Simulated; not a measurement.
# SrLaCuS3: properties at the relaxed cell

An exercise on one series of results from a longer session: the logs are not shown, and one member is left open.

Computed with an electronic-structure code (DFT PBE, scalar-relativistic, plane waves, PAW, unless a step's input says otherwise).

**Starting point**

Symmetry: Pnma, No. 62, orthorhombic system. Conventional cell: a = 8.307 Å, b = 4.022 Å, c = 16.245 Å, α = 90.00°, β = 90.00°, γ = 90.00°. Sr (site symmetry m) has 7 S at 2.99 to 3.23 Å and 3 Cu at 3.42 to 3.57 Å as nearest neighbours. Around La (site symmetry m) lie 7 S at 2.96 to 3.01 Å and 2 Cu at 3.40 Å. Cu (site symmetry m) is surrounded by 4 S at 2.34 to 2.36 Å. S (site symmetry m) is surrounded by 1 Cu at 2.36 Å and 4 La at 2.96 to 3.01 Å and 1 Sr at 3.12 Å. S (site symmetry m) is surrounded by 2 Cu at 2.34 Å and 1 La at 2.96 Å and 3 Sr at 3.01 to 3.10 Å. S (site symmetry m) is surrounded by 1 Cu at 2.36 Å and 2 La at 2.97 Å and 3 Sr at 2.99 to 3.23 Å.

Structure file:

```cif
data_structure
_symmetry_space_group_name_H-M 'Pnma'
_symmetry_Int_Tables_number 62
_cell_length_a 8.3075
_cell_length_b 4.0217
_cell_length_c 16.2453
_cell_angle_alpha 90.000
_cell_angle_beta 90.000
_cell_angle_gamma 90.000
_cell_volume 542.75
loop_
_atom_site_label
_atom_site_type_symbol
_atom_site_symmetry_multiplicity
_atom_site_Wyckoff_symbol
_atom_site_fract_x
_atom_site_fract_y
_atom_site_fract_z
_atom_site_occupancy
Sr1 Sr 4 c 0.75944 0.25000 0.53397 1
La1 La 4 c 0.58868 0.25000 0.28484 1
Cu1 Cu 4 c 0.61945 0.25000 0.86336 1
S1 S 4 c 0.68122 0.25000 0.72156 1
S2 S 4 c 0.51229 0.25000 0.10669 1
S3 S 4 c 0.88155 0.25000 0.91875 1
```

This cell was relaxed beforehand with the same method: volume 22.61 Å³/atom, gap on the mesh 0.60 eV.

Set-up of the first run:

The input, input.yaml:

```yaml
crystal:
  lattice:
    - [8.3074580062, 0.0, 0.0]
    - [0.0, 4.0216595072, 0.0]
    - [0.0, 0.0, 16.2453054801]
  atoms:
    - { symbol: Sr, position: [0.7594420159, 0.25, 0.5339722091] }
    - { symbol: Sr, position: [0.2405579841, 0.75, 0.4660277909] }
    - { symbol: Sr, position: [0.7405579841, 0.75, 0.0339722091] }
    - { symbol: Sr, position: [0.2594420159, 0.25, 0.9660277909] }
    - { symbol: La, position: [0.5886832068, 0.25, 0.2848362624] }
    - { symbol: La, position: [0.4113167932, 0.75, 0.7151637376] }
    - { symbol: La, position: [0.9113167932, 0.75, 0.7848362624] }
    - { symbol: La, position: [0.0886832068, 0.25, 0.2151637376] }
    - { symbol: Cu, position: [0.6194499905, 0.25, 0.8633604539] }
    - { symbol: Cu, position: [0.3805500095, 0.75, 0.1366395461] }
    - { symbol: Cu, position: [0.8805500095, 0.75, 0.3633604539] }
    - { symbol: Cu, position: [0.1194499905, 0.25, 0.6366395461] }
    - { symbol: S, position: [0.6812154669, 0.25, 0.7215587999] }
    - { symbol: S, position: [0.3187845331, 0.75, 0.2784412001] }
    - { symbol: S, position: [0.8187845331, 0.75, 0.2215587999] }
    - { symbol: S, position: [0.1812154669, 0.25, 0.7784412001] }
    - { symbol: S, position: [0.5122919883, 0.25, 0.1066854917] }
    - { symbol: S, position: [0.4877080117, 0.75, 0.8933145083] }
    - { symbol: S, position: [0.9877080117, 0.75, 0.6066854917] }
    - { symbol: S, position: [0.0122919883, 0.25, 0.3933145083] }
    - { symbol: S, position: [0.8815465318, 0.25, 0.91875061] }
    - { symbol: S, position: [0.1184534682, 0.75, 0.08124939] }
    - { symbol: S, position: [0.6184534682, 0.75, 0.41875061] }
    - { symbol: S, position: [0.3815465318, 0.25, 0.58124939] }
basis:
  ecutwfc: 420
kpoints:
  mp_grid: { grid: [6, 10, 4] }
hamiltonian:
  xc: pbesol
scf:
  occupations: { method: gaussian, width: 0.02 }
output:
  forces: true
  stress: true
  eigenvalues: true
relax:
  adjacent_minimum: "off"
  f_tol: 0.005
  max_steps: 50
  cell: { stress_tol: 0.05 }
```

Started as:

```console
$ dft run input.yaml --threads 8 --pin off --max-ram 22528MiB --backend cpu --events-out ev --progress --plain --runs-dir out
```

Steps of the session up to this table: Relaxing with PBEsol; The cell under PBE+D3(BJ); Relaxing with LDA; The cell under r2SCAN.

One table of the session follows, with a row left open; its other results are not shown here.

It belongs to the step «Relaxed cells side by side». 

| functional | a (Å) | b (Å) | c (Å) | volume (Å³/atom) | gap on the mesh (eV) |
| --- | --- | --- | --- | --- | --- |
| PBE | 8.307 | 4.022 | 16.245 | 22.61 | 0.60 |
| PBEsol | 8.145 | 3.966 | 15.986 | 21.52 | 0.46 |
| PBE+D3(BJ) | 8.167 | 3.977 | 16.005 | 21.66 | 0.54 |
| LDA | 8.056 | 3.934 | 15.818 | 20.89 | 0.40 |
| r2SCAN | ? | ? | ? | ? | ? |

Estimate the missing values for r2SCAN.

The run gave: a (Å): 8.279; b (Å): 4.018; c (Å): 16.199; volume (Å³/atom): 22.45; gap on the mesh (eV): 0.73. In the column «a (Å)» it lies between PBE+D3(BJ) (8.167) and PBE (8.307).

Wall-clock times with 24 atoms in the input, where recorded: PBE+D3(BJ) cell relaxation, 5.6 min; PBEsol cell relaxation, 5.8 min; LDA cell relaxation, 6.1 min; PBE cell relaxation, 7.2 min; r2SCAN cell relaxation, 9.3 min. They ran on 8 threads of Intel Xeon Platinum 8375C (Ice Lake). The times give a sense of scale, and aren't a controlled comparison. The hosts were shared with other jobs. The program was a development build.
